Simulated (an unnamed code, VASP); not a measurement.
# Cross-check of MgO between VASP and the unnamed code, part 2 of 2

Wanted: the spread between two codes on one cell, functional and k mesh. The cell is taken from a series of runs on this material, whose earlier steps may have relaxed, scaled, displaced or heated it; both programs get it as it stands.

VASP 6.6.1 and the unnamed code.

So far. Step 2 (VASP: single point, HSE06): The run ends at a pressure of -9.01 GPa.

**3. The unnamed code: single point, HSE06**

Level of this step: the unnamed code beside VASP: Kohn-Sham DFT, plane waves, HSE06 (unnamed code).

The unnamed code runs on its PAW soft_1 files.

The same cell, functional, mesh and smearing now go to the unnamed code.

Input file input.yaml:

```yaml
crystal:
  lattice:
    - [3.06995414, 0.0, 0.0]
    - [-1.53497707, 2.6586582737, 0.0]
    - [0.0, 0.0, 7.2231268291]
  atoms:
    - { symbol: Mg, position: [0.0, 0.0, 0.0] }
    - { symbol: Mg, position: [0.3333333333, 0.6666666667, 0.3333333333] }
    - { symbol: Mg, position: [0.6666666667, 0.3333333333, 0.6666666667] }
    - { symbol: O, position: [0.0, 0.0, 0.5] }
    - { symbol: O, position: [0.3333333333, 0.6666666667, 0.8333333333] }
    - { symbol: O, position: [0.6666666667, 0.3333333333, 0.1666666667] }
kpoints:
  mp_grid: { grid: [7, 7, 3] }
scf:
  occupations: { method: fermi_dirac, width: 0.02 }
hamiltonian:
  xc: hse06
  pseudopotentials: { kind: paw, paw: { folder: soft_1 } }
basis:
  ecutwfc: 600
output:
  forces: true
  stress: true
```

Started as:

```bash
dft run input.yaml --threads 4 --pin off --max-ram 18432MiB --backend cpu --events-out ev --progress --plain --runs-dir out
```

Numbers of over 12 decimals in the logs are rounded to 6 here.

The log of the run:

```text
Warning: output.stress: scf.convergence.dr2_threshold = 1e-7 eV (the SCF's general default) is looser than the 6e-10 eV advised for a printed stress (1e-10 eV for each atom of the cell: 6). What an SCF threshold leaves in a stress goes as its square root, and in the free energy as the threshold itself, and one threshold admits the most on a small cell: [figures from the program's tests cut] Set scf.convergence.dr2_threshold to 6e-10 eV or tighter. The threshold is an SCF's pass mark: one that does not reach it within its budget of iterations ends unconverged, or closes short of it on a stop that the run arms, and scf.convergence.dr2_threshold's page says what that costs each kind of run
Warning: output.stress: scf.exx.energy_threshold = 1e-6 eV is looser than the 6e-8 eV advised for a stress under a hybrid functional (1e-8 eV for each atom of the cell: 6). Every SCF of the exchange loop can meet its threshold on dr2 while the loop round them stops early: no threshold on dr2 bounds what that leaves in the stress. Set scf.exx.energy_threshold to 6e-8 eV or tighter. The threshold is the loop's pass mark: a loop that does not reach it within its budget of cycles ends unconverged, and scf.exx.energy_threshold's page has the law
Engine: dft, aarch64-unknown-linux-gnu
Pseudopotentials: kind: paw
Pseudopotential: Mg, paw, valence charge 10, recommended cutoff 420 eV (normal), soft_1/Mg.paw
Pseudopotential: O, paw, valence charge 6, recommended cutoff 420 eV (normal), soft_1/O.paw
Functional definition: HSE06
  parameter a = 0.25
  parameter omega = 0.11/bohr
  exchange = pbe_x - a*pbe_x_sr(omega) + a*exact_x_sr(omega)
  correlation = pbe_c
Crystal: 6 atoms, lattice volume = 58.955 Å³
Basis set: ecut = 600 eV, 1961 PW (Γ), exchange–correlation on 50×50×120 points (8 copies of the dense FFT grid, shifted against one another)
Bands: 30, of which v1, the nominal top of the filled ones, is band 24 counted from 1 (23 counted from 0)
Symmetry: 36 space group operations
Space group: R-3m (ITA 166), of the structure as read, at distance tolerance 3.9e-5 Å
k-points: 20 of 147
Non-local potential: Mg, projectors of the file, l = 0: 3, l = 1: 2, l = 2: 1
Non-local potential: O, projectors of the file, l = 0: 2, l = 1: 2, l = 2: 1
PAW form: soft (Blöchl's): semilocal exchange-correlation on the pseudo side does not see the compensation charge
PAW frozen core: Mg, regenerated for the run's functional, and the local potential with it (the file was generated under x = pbe(κ = 0.804, μ = 0.219515), c = pbe(β = 0.066725))
PAW frozen core: O, regenerated for the run's functional, and the local potential with it (the file was generated under x = pbe(κ = 0.804, μ = 0.219515), c = pbe(β = 0.066725))
PAW one-centre angular grid: Mg, 110 points (default); XC on 96 Gauss nodes
PAW one-centre angular grid: O, 110 points (default); XC on 96 Gauss nodes
Initial density: superposition of atomic densities (chi_scale 0.1, normalization cell, long waves kept (reshape's long-wave potential 0.00 eV rms))
Initial wavefunctions: pseudopotential atomic-orbital guess
Functional: x = pbe(κ = 0.804, μ = 0.219515), c = pbe(β = 0.066725), warm-up for x = pbe(κ = 0.804, μ = 0.219515) + 0.25 (exact − pbe) at short range (hse, ω = 0.207870 Å⁻¹), c = pbe(β = 0.066725); HSE06 as pw.x's `hse` composes it (authors' and Libxc's form: `xc: wpbeh`)
SCF iter   1: F=—  HF=-7482.201133 eV  |F-HF|=—  |Δ(HF+E_count)|=         —  Δρ=7.06e-2  dr2=1.51e0  ethr=1.00e-1  ⟨swp⟩=6.2  Hψ=1806  notcnv=0
preconditioner: auto → none  [insulator: Δε(μ)=3.674 eV  Ē_g=15.277 eV  σ=0.020 eV  W_gap=1.00  n_scr=24 (ndim 8)  ℏωp=23.7 eV  f_vac=0.000  D(μ)=0.00/eV (n_scr^D=0)]
SCF iter   2: F=—  HF=-7482.220832 eV  |F-HF|=—  |Δ(HF+E_count)|=   1.97e-2  Δρ=2.73e-2  dr2=2.67e-1  ethr=3.15e-3  ⟨swp⟩=4.3  Hψ=1558  notcnv=0  defer=8
iter 3 solved again at ethr=2.28e-5 eV; its pass at ethr=5.56e-4 eV (dr2=1.09e-2 eV) is discarded
SCF iter   3: F=—  HF=-7482.366960 eV  |F-HF|=—  |Δ(HF+E_count)|=   1.46e-1  Δρ=5.51e-3  dr2=1.09e-2  ethr=2.28e-5  ⟨swp⟩=4.3  Hψ=2746  notcnv=0  defer=14
SCF iter   4: F=-7482.378455 eV  HF=-7482.378460 eV  |F-HF|=5.61e-6  |Δ(HF+E_count)|=   1.15e-2  Δρ=5.49e-4  dr2=1.73e-4  ethr=2.27e-5  ⟨swp⟩=3.4  Hψ=1498  notcnv=0  defer=8
SCF 1 stopped early in 4 iterations: F = -7482.378455 eV  dr2 = 1.73e-4
  greatest PAW one-centre occupation: 1.000 electrons in one spin orbital (limit 2), on the Mg atom at site 2 (counted from 0), in its partial waves of l = 0
Initial density: handed on by an earlier stage of this run
Initial wavefunctions: those handed on with the density
Functional: x = pbe(κ = 0.804, μ = 0.219515) + 0.25 (exact − pbe) at short range (hse, ω = 0.207870 Å⁻¹), c = pbe(β = 0.066725); HSE06 as pw.x's `hse` composes it (authors' and Libxc's form: `xc: wpbeh`)
Exchange kernel: α = 0.2500, screened, ω = 0.2079 Å⁻¹, Wigner–Seitz truncation, v(0) = 1046.0538 eV·Å³, q-mesh 7×7×3, nearest image of the exchange supercell L = 21.49 Å, pair-density grid 24×24×45, without the augmentation charges, whose exchange is taken in its separable form by FFT convolution over the k-point mesh (sized by the pseudopotential files, 24×24×60 at the most), smooth part of the exact exchange by density-matrix convolution
Frozen-core exchange: fock
SCF iter   1: F=—  HF=-7482.903803 eV  |F-HF|=—  |Δ(HF+E_count)|=         —  Δρ=8.44e-3  dr2=2.41e-2  ethr=3.61e-6  ⟨swp⟩=6.2  Hψ=2560  notcnv=0
preconditioner: auto → none  [insulator: Δε(μ)=5.727 eV  Ē_g=17.812 eV  σ=0.020 eV  W_gap=1.00  n_scr=24 (ndim 8)  ℏωp=23.7 eV  f_vac=0.000  D(μ)=0.00/eV (n_scr^D=0)]
SCF iter   2: F=—  HF=-7482.895150 eV  |F-HF|=—  |Δ(HF+E_count)|=   8.65e-3  Δρ=3.61e-3  dr2=3.50e-3  ethr=3.61e-6  ⟨swp⟩=3.8  Hψ=1765  notcnv=0
SCF iter   3: F=—  HF=-7482.904791 eV  |F-HF|=—  |Δ(HF+E_count)|=   9.64e-3  Δρ=1.48e-3  dr2=1.42e-3  ethr=3.61e-6  ⟨swp⟩=4.0  Hψ=1541  notcnv=0  defer=4
SCF iter   4: F=—  HF=-7482.904377 eV  |F-HF|=—  |Δ(HF+E_count)|=   4.14e-4  Δρ=6.75e-5  dr2=1.73e-5  ethr=2.86e-6  ⟨swp⟩=3.0  Hψ=1279  notcnv=0
SCF iter   5: F=—  HF=-7482.904477 eV  |F-HF|=—  |Δ(HF+E_count)|=   1.01e-4  Δρ=2.01e-4  dr2=2.22e-5  ethr=3.97e-9  ⟨swp⟩=4.5  Hψ=2186  notcnv=0
SCF iter   6: F=-7482.904470 eV  HF=-7482.904471 eV  |F-HF|=9.33e-7  |Δ(HF+E_count)|=   5.94e-6  Δρ=5.10e-5  dr2=2.08e-6  ethr=3.97e-9  ⟨swp⟩=4.0  Hψ=1501  notcnv=0
SCF 2 stopped early in 6 iterations: F = -7482.904470 eV  dr2 = 2.08e-6
hybrid outer 1: dexx = +1.142e-2 eV, tail = 1.04e-4 eV
Exchange kernel: α = 0.2500, screened, ω = 0.2079 Å⁻¹, Wigner–Seitz truncation, v(0) = 1046.0538 eV·Å³, q-mesh 7×7×3, nearest image of the exchange supercell L = 21.49 Å, pair-density grid 24×24×45, without the augmentation charges, whose exchange is taken in its separable form by FFT convolution over the k-point mesh (sized by the pseudopotential files, 24×24×60 at the most), smooth part of the exact exchange by density-matrix convolution
Frozen-core exchange: fock
SCF iter   1: F=—  HF=-7482.904349 eV  |F-HF|=—  |Δ(HF+E_count)|=         —  Δρ=5.19e-5  dr2=7.07e-7  ethr=1.08e-6  ⟨swp⟩=4.4  Hψ=1272  notcnv=0
preconditioner: auto → none  [insulator: Δε(μ)=5.756 eV  Ē_g=17.802 eV  σ=0.020 eV  W_gap=1.00  n_scr=24 (ndim 8)  ℏωp=23.7 eV  f_vac=0.000  D(μ)=0.00/eV (n_scr^D=0)]
SCF iter   2: F=—  HF=-7482.904350 eV  |F-HF|=—  |Δ(HF+E_count)|=   1.34e-6  Δρ=3.65e-5  dr2=4.85e-7  ethr=1.34e-9  ⟨swp⟩=4.1  Hψ=2027  notcnv=0
SCF iter   3: F=—  HF=-7482.904350 eV  |F-HF|=—  |Δ(HF+E_count)|=   9.80e-8  Δρ=7.44e-6  dr2=1.26e-8  ethr=9.70e-10  ⟨swp⟩=3.3  Hψ=1288  notcnv=0
SCF iter   4: F=-7482.904350 eV  HF=-7482.904350 eV  |F-HF|=2.66e-9  |Δ(HF+E_count)|=   1.12e-7  Δρ=3.06e-6  dr2=2.85e-9  ethr=1.17e-11  ⟨swp⟩=4.4  Hψ=1955  notcnv=0
SCF 3 converged in 4 iterations: F = -7482.904350 eV  dr2 = 2.85e-9
  Residual-converged pass: ⟨swp⟩=2.0  Hψ=975  notcnv=0  max |occ|·‖R‖ = 2.4e-6 eV (tolerance 2.4e-6 eV)  dr2=2.84e-9  dr2_onsite=5.31e-10  max |Δocc| = 0.0e0
hybrid outer 2: dexx = +4.675e-7 eV, tail = 5.42e-8 eV, Δε = 9.38e-4 eV (about 4.13e-5 eV left of the loop's levels)
hybrid SCF converged: 2 outer / 10 inner (+4 warm-up), last move |dexx| = 4.68e-7 eV, tail = 5.42e-8 eV
Stability not checked: this state was not tested for a lower state beside it, because the functional holds exact exchange (a hybrid, or Hartree-Fock), whose exchange loop this test does not read (fock_operator; see scf.lower_state_search)
Free energy (F): -7482.904350 eV
Frozen-core exchange: fock
Harris-Foulkes:  -7482.904350 eV  (|F-HF|=2.66e-9)
Internal energy: -7482.904350 eV  (E = F + TS)
E sigma→0 (E₀):  -7482.904350 eV
Fermi energy:    9.279406 eV
--- Per-component energies (eV) ---
  E_band       = -1053.746183
  E_kinetic    = 729.552581
  E_local      = -5174.102337  (includes V_loc(G=0)·N_el)
  E_nonlocal   = 734.299190
  E_hartree    = 1722.351281
  E_xc         = -242.635234
  E_vxc        = -307.871733  (∫ρ·V_xc dr)
  E_exx        = -213.926510  (= α·E_x^exact, valence–valence)
  E_paw        = -1234.498581  (= ΣΔE_a)
  E_vpaw       = -52.472080  (= ΣTr[D̂ρ^β])
  E_aug_tail   = 0.000543  (compensation charges beyond the density's cutoff)
  E_ewald      = -3803.760662
  E_core_change = -0.184622  (= ΣΔE_core)
  E_smearing   = -0.000000  (= −TS)
  E_closure    = 0.000000  (closes the sum)
  Σ components = -7482.904350   (vs F -7482.904350, Δ=9.09e-13)
--- Forces (eV/Å), atoms counted from 1 ---
  atom   1  Mg     0.00000000    -0.00000000     0.00000000
  atom   2  Mg     0.00000000    -0.00000000     0.00000000
  atom   3  Mg     0.00000000    -0.00000000    -0.00000000
  atom   4  O     -0.00000000     0.00000000     0.00000000
  atom   5  O      0.00000000     0.00000000     0.00000000
  atom   6  O     -0.00000000     0.00000000     0.00000000
  max |Σ_I F_I| component: 1.95e-23 eV/Å
--- Stress (GPa, compression-positive) ---
      -12.258885      -0.000000       0.000000
       -0.000000     -12.258885       0.000000
        0.000000       0.000000      -1.195818
  P = ⅓ Tr σ = -8.5712 GPa (-85.712 kbar)
--- Band table (eV; the first three rows and the last of 20) ---
  k-point 0: bands = [... 20 lower, 5.5758, 6.1347, 6.1347, 6.4015, 12.1573, 15.1384]
  k-point 1: bands = [... 20 lower, 5.8171, 5.8171, 6.0421, 6.0421, 12.9249, 14.2953]
  k-point 2: bands = [... 20 lower, 5.3177, 5.5864, 5.9795, 6.2568, 13.2206, 15.9271]
  k-point 19: bands = [... 20 lower, 4.0450, 4.7708, 5.2607, 5.3353, 17.8392, 17.8437]
  guard bands above this table: 4 of the run's 30 bands. The solve was not asked for them (output.publish_guard_bands: true or output.eigenvalues: true publishes all)
```

Together with a second run for the bands (not shown), it took 13 min on 4 threads of Arm Neoverse V1, shared host.

The run ends at a pressure of -8.57 GPa.

**4. Comparison**

Known differences besides the potentials themselves: exact exchange at q = 0 is treated differently, which shows on coarse meshes; VASP keeps PBE cores, the unnamed code makes them for the functional; the data sets hold 48 valence electrons in the unnamed code (on its PAW soft_1 files) and 24 in VASP; the cutoff is 600 eV in the unnamed code and 520 eV in VASP; VASP takes a coarser grid for exact exchange (PRECFOCK = Fast). Total energies have different zeros and are not compared.

Both answers:

| quantity | unnamed code | VASP | difference |
| --- | --- | --- | --- |
| pressure (GPa) | -8.57 | -9.01 | +0.43 |
| gap on the k mesh (eV) | 5.756 | 5.707 | +0.049 |

A gap on the mesh is an upper bound, since the band edges may lie between its points.

**5. Summary of results**

| Quantity | Value |
| --- | --- |
| difference in gap on the k mesh (single point, HSE06) | 0.049 eV |

The difference in gap on the k mesh is 0.049 eV (single point, HSE06), within the 0.08 eV picked in this series as the mark of a large difference. The data sets hold unlike numbers of valence electrons (48 in the unnamed code and 24 in VASP), so part of the differences may come from the potentials. Such differences can come from data sets, numerical settings and the points named under the comparisons, not from the functional's error against experiment.

[Lines on the potential files, build, host, timing and source positions are cut from VASP's logs without a mark.]

[Logs are printed without paths, hosts, clocks, repeated set-up lines and the standing remarks that a program may print on its own settings, such as how far it seeks lower states.]

[Hosts, paths, dates, database ids (printed as entryN), source tags and the programs' standing remarks are cut or masked in the printed files.]

[VASP runs that did not converge can be left out without a line of their own.]
